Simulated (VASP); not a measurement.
# VN in VASP: work function with PBE

Aim: the work function of VN with PBE.

All numbers are computed with VASP 6.6.1; they aren't measurements. Logs are shortened: lines on timing, memory, paths and dates and some standing lists are left out, and cuts for length are marked.

### Step 1. Starting point

The cell holds a slab with vacuum, 8 atoms: a = 2.885 Å, b = 2.885 Å, c = 20.120 Å, α = 90.00°, β = 90.00°, γ = 90.00°.

The cell was built by a generator and needn't be a form met in nature.

### Step 2. Work function, PBE

File INCAR:

```
PREC = Accurate
ENCUT = 520
EDIFF = 1E-6
ISMEAR = 1
SIGMA = 0.1
LREAL = F
LASPH = T
NELM = 100
ALGO = Normal
ISIF = 2
LWAVE = F
LCHARG = T
LDIPOL = T
IDIPOL = 3
DIPOL = 0.5 0.5 0.500
GGA = PE
LVHAR = T
LVACPOTAV = T
KPAR = 2
```

File KPOINTS:

```
Automatic mesh
0
Gamma
  13 13 1
```

File POSCAR:

```
VN                                      
1.0
    2.8849957000      0.0000000000      0.0000000000
    0.0000000000      2.8849957000      0.0000000000
    0.0000000000      0.0000000000     20.1200000000
  V               N             
     4     4
Direct
     0.0000000000000000    1.0000000000000000    0.3521592790719938
     0.5000000000000000    0.5000000000000000    0.4432922387713982
     1.0000000000000000    1.0000000000000000    0.5567077612286019
     0.5000000000000000    0.5000000000000000    0.6478407209280063
     0.5000000000000000    0.5000000000000000    0.3383430504789689
     0.0000000000000000    0.0000000000000000    0.4490063829187074
     0.5000000000000000    0.5000000000000000    0.5509936170812927
     0.0000000000000000    0.0000000000000000    0.6616569495210309
```

Potentials or basis: VASP PAW PBE potentials, release 64 (V_sv, N).

Launch:

```bash
> cat potpaw_PBE.64/V_sv/POTCAR potpaw_PBE.64/N/POTCAR > POTCAR
> mpirun -np 2 vasp_std > vasp.out
```

OUTCAR:

```text
PREC = Accurate
   ENCUT = 520
   EDIFF = 1E-6
   ISMEAR = 1
   LREAL = F
   LASPH = T
   NELM = 100
   ISIF = 2
   GGA = PE

 ion  position               nearest neighbor table
   1  0.000  0.000  0.352-   6 1.95   5 2.06   5 2.06   5 2.06   5 2.06   2 2.74   2 2.74   2 2.74
                             2 2.74
   2  0.500  0.500  0.443-   6 2.04   6 2.04   6 2.04   6 2.04   5 2.11   7 2.17   1 2.74   1 2.74
                             1 2.74   1 2.74
   3  0.000  0.000  0.557-   7 2.04   7 2.04   7 2.04   7 2.04   8 2.11   6 2.17   4 2.74   4 2.74
                             4 2.74   4 2.74
   4  0.500  0.500  0.648-   7 1.95   8 2.06   8 2.06   8 2.06   8 2.06   3 2.74   3 2.74   3 2.74
                             3 2.74
   5  0.500  0.500  0.338-   1 2.06   1 2.06   1 2.06   1 2.06   2 2.11
   6  0.000  0.000  0.449-   1 1.95   2 2.04   2 2.04   2 2.04   2 2.04   3 2.17
   7  0.500  0.500  0.551-   4 1.95   3 2.04   3 2.04   3 2.04   3 2.04   2 2.17
   8  0.000  0.000  0.662-   4 2.06   4 2.06   4 2.06   4 2.06   3 2.11

  LATTYP: Found a simple tetragonal cell.
 ALAT       =     2.8849957000
 C/A-ratio  =     6.9740138607

  Lattice vectors:

 A1 = (   2.8849957000,   0.0000000000,   0.0000000000)
 A2 = (   0.0000000000,   2.8849957000,   0.0000000000)
 A3 = (   0.0000000000,   0.0000000000,  20.1200000000)

Analysis of symmetry for initial positions (statically):
=====================================================================
 Subroutine PRICEL returns:
 Original cell was already a primitive cell.

 Routine SETGRP: Setting up the symmetry group for a
 simple tetragonal supercell.

 Subroutine GETGRP returns: Found 16 space group operations
 (whereof  8 operations were pure point group operations)
 out of a pool of 16 trial point group operations.

The static configuration has the point symmetry C_4v.
 The point group associated with its full space group is D_4h.

Analysis of symmetry for dynamics (positions and initial velocities):
=====================================================================
 Subroutine PRICEL returns:
 Original cell was already a primitive cell.

 Routine SETGRP: Setting up the symmetry group for a
 simple tetragonal supercell.

 Subroutine GETGRP returns: Found 16 space group operations
 (whereof  8 operations were pure point group operations)
 out of a pool of 16 trial point group operations.

The dynamic configuration has the point symmetry C_4v.
 The point group associated with its full space group is D_4h.

 Subroutine INISYM returns: Found 16 space group operations
 (whereof  8 operations are pure point group operations),
 and found     1 'primitive' translations

----------------------------------------------------------------------------------------

                                     Primitive cell

  volume of cell :     167.4628

  direct lattice vectors                    reciprocal lattice vectors
     2.884995700  0.000000000  0.000000000     0.346620967  0.000000000  0.000000000
     0.000000000  2.884995700  0.000000000     0.000000000  0.346620967  0.000000000
     0.000000000  0.000000000 20.120000000     0.000000000  0.000000000  0.049701789

  length of vectors
     2.884995700  2.884995700 20.120000000     0.346620967  0.346620967  0.049701789

  position of ions in fractional coordinates (direct lattice)
     0.000000000  0.000000000  0.352159279
     0.500000000  0.500000000  0.443292239
     0.000000000  0.000000000  0.556707761
     0.500000000  0.500000000  0.647840721
     0.500000000  0.500000000  0.338343050
     0.000000000  0.000000000  0.449006383
     0.500000000  0.500000000  0.550993617
     0.000000000  0.000000000  0.661656950

  ion indices of the primitive-cell ions
   primitive index   ion index
                 1           1
                 2           2
                 3           3
                 4           4
                 5           5
                 6           6
                 7           7
                 8           8

----------------------------------------------------------------------------------------

 KPOINTS: Automatic mesh

Automatic generation of k-mesh.
 Grid dimensions read from file:
 generate k-points for:   13   13    1

 Generating k-lattice:

  Cartesian coordinates                     Fractional coordinates (reciprocal lattice)
     0.026663151  0.000000000  0.000000000     0.076923077  0.000000000  0.000000000
     0.000000000  0.026663151  0.000000000     0.000000000  0.076923077  0.000000000
     0.000000000  0.000000000  0.049701789     0.000000000  0.000000000  1.000000000

  Length of vectors
     0.026663151  0.026663151  0.049701789

  Shift w.r.t. Gamma in fractional coordinates (k-lattice)
     0.000000000  0.000000000  0.000000000

 Subroutine IBZKPT returns following result:
 ===========================================

 Found     28 irreducible k-points:

 Following reciprocal coordinates:
            Coordinates               Weight
  0.000000  0.000000  0.000000      1.000000
  0.076923  0.000000  0.000000      4.000000
  0.153846  0.000000  0.000000      4.000000
  0.230769  0.000000  0.000000      4.000000
  0.307692  0.000000  0.000000      4.000000
  0.384615  0.000000  0.000000      4.000000
[... 16 lines left out ...]
  0.307692  0.307692  0.000000      4.000000
  0.384615  0.307692  0.000000      8.000000
 [... further k-points ...]
   k-points           NKPTS =     28   k-points in BZ     NKDIM =     28   number of bands    NBANDS=     43
   number of dos      NEDOS =    301   number of ions     NIONS =      8
   total plane-waves  NPLWV =  86400
   dimension x,y,z NGX =    24 NGY =   24 NGZ =  150
   dimension x,y,z NGXF=    48 NGYF=   48 NGZF=  300
   ions per type =               4   4
   NGX,Y,Z   is equivalent  to a cutoff of  13.83, 13.83, 12.39 a.u.
   NGXF,Y,Z  is equivalent  to a cutoff of  27.66, 27.66, 24.79 a.u.
 SYSTEM =  unknown system
   PREC   = accura    normal or accurate (medium, high low for compatibility)
   ISTART =      0    job   : 0-new  1-cont  2-samecut
   ICHARG =      2    charge: 1-file 2-atom 10-const
   ISPIN  =      1    spin polarized calculation?
   LNONCOLLINEAR =      F non collinear calculations
   LSORBIT =      F    spin-orbit coupling
   LASPH  =      T    aspherical Exc in radial PAW
   ENCUT  =  520.0 eV  38.22 Ry    6.18 a.u.   5.36  5.36 37.41*2*pi/ulx,y,z
   NELM   =    100;   NELMIN=  2; NELMDL= -5     # of ELM steps
   EDIFF  = 0.1E-05   stopping-criterion for ELM
   LREAL  =      F    real-space projection
   EDIFFG = 0.1E-04   stopping-criterion for IOM
   NSW    =      0    number of steps for IOM
   IBRION =     -1    ionic relax: 0-MD 1-quasi-New 2-CG
   NFREE  =      0    steps in history (QN), initial steepest desc. (CG)
   ISIF   =      2    stress and relaxation
   ISYM   =      2    0-nonsym 1-usesym 2-fastsym
   POTIM  = 0.5000    time-step for ionic-motion
   TEBEG  =    0.0;   TEEND  =   0.0 temperature during run
   PSTRESS=    0.0 pullay stress
   NELECT =      72.0000    total number of electrons
   NUPDOWN=      -1.0000    fix difference up-down
   EMIN   =  10.00;   EMAX   =-10.00  energy-range for DOS
   EFERMI =   0.00;   METHOD = LEGACY
   ISMEAR =     1;   SIGMA  =   0.10  broadening in eV -4-tet -1-fermi 0-gaus
   EFERMI_NEDOS =   21; number of points for ismear=-14 and -15
   IALGO  =     38    algorithm
   IMIX   =      4    mixing-type and parameters
     AMIX     =   0.40;   BMIX     =  1.00
     AMIX_MAG =   1.60;   BMIX_MAG =  1.00
  volume/ion in A,a.u.               =      20.93       141.26
  Fermi-wavevector in a.u.,A,eV,Ry     =   1.235605  2.334954 20.772273  1.526719
  Thomas-Fermi vector in A             =   2.370247
   LORBIT       =      0    0 simple, 1 ext, 2 COOP (PROOUT), +10 PAW based schemes
   GGA     = PE    functional components
   LHFCALC =     F    Hartree Fock is set to
   AEXX    =    0.0000 exact exchange contribution
   IVDW    =     0    specifies the selected vdW correction
   LEPSILON=     F    determine dielectric tensor
   LRPA    =     F    only Hartree local field effects (RPA)
 non-spin polarized calculation
 Methfessel and Paxton  Order N= 1 SIGMA  =   0.10
  energy-cutoff  :      520.00
  volume of cell :      167.46
 maximum number of plane-waves:      4549
 NGX is ok and might be reduce to    24
   NGX = 11   NGY = 11   NGZ = 75

 number of electron      71.9999990 magnetization

 dipolmoment           0.000000      0.000000     -0.000000 electrons x Angstroem

 Free energy of the ion-electron system (eV)
  ---------------------------------------------------
  ext. energy  EPLUGINS =         0.00000000
  ---------------------------------------------------
  free energy    TOTEN  =       -76.62911005 eV

  energy without entropy =      -76.63451645  energy(sigma->0) =      -76.63091218

 E-fermi :   2.6733     XC(G=0):  -6.5240

 val. band max:        2.6673260034   @ k =   0.0769   0.0769   0.0000
 cond. band min:       2.6986936860   @ k =   0.1538   0.0769   0.0000
 fundamental gap:      0.0313676826
 Fermi energy:         2.6732517004

 k-point     1 :       0.0000    0.0000    0.0000
  band No.  band energies     occupation
      1     -62.5759      2.00000
      2     -62.5609      2.00000
      3     -62.4737      2.00000
      4     -62.4624      2.00000
      5     -36.5270      2.00000
      6     -36.4641      2.00000
[... 35 lines left out ...]
     42       2.7107      0.41274
     43       2.7107      0.41274

 k-point     2 :       0.0769    0.0000    0.0000
  band No.  band energies     occupation
      1     -62.5727      2.00000
      2     -62.5581      2.00000
      3     -62.4734      2.00000
      4     -62.4624      2.00000
      5     -36.5241      2.00000
      6     -36.4783      2.00000
[... 35 lines left out ...]
     42       2.8557     -0.02703
     43       3.0982     -0.00000

 k-point     3 :       0.1538    0.0000    0.0000
  band No.  band energies     occupation
      1     -62.5635      2.00000
      2     -62.5500      2.00000
      3     -62.4726      2.00000
      4     -62.4628      2.00000
      5     -36.5204      2.00000
      6     -36.5194      2.00000
[... 919 lines left out ...]
      6     -36.5952      2.00000
[... 35 lines left out ...]
     42       3.8734     -0.00000
     43       4.0640     -0.00000

 k-point    24 :       0.3846    0.3077    0.0000
  band No.  band energies     occupation
      1     -62.4893      2.00000
      2     -62.4851      2.00000
      3     -62.4644      2.00000
      4     -62.4632      2.00000
      5     -36.6382      2.00000
      6     -36.6322      2.00000
[... 35 lines left out ...]
     42       4.0288     -0.00000
     43       4.1376     -0.00000

 [... further k-points ...]
[... 5 lines left out ...]
  --------------------------------------------------------------------------------------
  -------------------------------------------------------------------------------------
  Total       -4.9275117     -4.9275117     -0.0599949      0.0000000      0.0000000     -0.0000000
  in kB      -47.1432950    -47.1432950     -0.5739932      0.0000000      0.0000000     -0.0000000
  external PRESSURE =     -31.6201944 kB  Pullay stress =       0.0000000 kB

 VOLUME and BASIS-vectors are now :
 -----------------------------------------------------------------------------
  energy-cutoff  :      520.00
  volume of cell :      167.46
      direct lattice vectors                 reciprocal lattice vectors
     2.884995700  0.000000000  0.000000000     0.346620967  0.000000000  0.000000000
     0.000000000  2.884995700  0.000000000     0.000000000  0.346620967  0.000000000
     0.000000000  0.000000000 20.120000000     0.000000000  0.000000000  0.049701789

 POSITION                                       TOTAL-FORCE (eV/Angst)
 -----------------------------------------------------------------------------------
      0.00000      0.00000      7.08544         0.000000      0.000000     -0.006847
      1.44250      1.44250      8.91904        -0.000000      0.000000     -0.007136
      0.00000      0.00000     11.20096         0.000000      0.000000      0.007136
      1.44250      1.44250     13.03456         0.000000     -0.000000      0.006847
      1.44250      1.44250      6.80746         0.000000      0.000000      0.002278
      0.00000      0.00000      9.03401        -0.000000     -0.000000      0.010027
      1.44250      1.44250     11.08599         0.000000      0.000000     -0.010027
      0.00000      0.00000     13.31254         0.000000      0.000000     -0.002278
 -----------------------------------------------------------------------------------
    total drift:                                0.000000     -0.000000     -0.000000

  FREE ENERGIE OF THE ION-ELECTRON SYSTEM (eV)
  ---------------------------------------------------
  free  energy   TOTEN  =       -76.6291100531 eV

  energy  without entropy=      -76.6345164453  energy(sigma->0) =      -76.63091218

 vacuum level on the upper side and lower side of the slab         6.515         6.515
```

Run time: 2.3 min. Hardware: 2 MPI ranks of Intel Xeon Platinum 8559C (Emerald Rapids), shared host; peak memory 0.35 GiB.

Results:

```yaml
Free_energy: -76.6291 eV
Largest_force: 0.010 eV/Å
Band_gap_on_the_k_mesh: none (metal or under the smearing width)
Work_function_of_the_upper_face: 3.84 eV
Work_function_of_the_lower_face: 3.84 eV
```

Forces on the atoms (eV/Å):
```
V    0.000  0.000 -0.007
V    0.000  0.000 -0.007
V    0.000  0.000  0.007
V    0.000  0.000  0.007
N    0.000  0.000  0.002
N    0.000  0.000  0.010
N    0.000  0.000 -0.010
N    0.000  0.000 -0.002
```

Caveat: the run has no spin polarisation. With open d or f shells a metallic result of PBE can be an artefact of self-interaction; +U or a hybrid may open a gap.
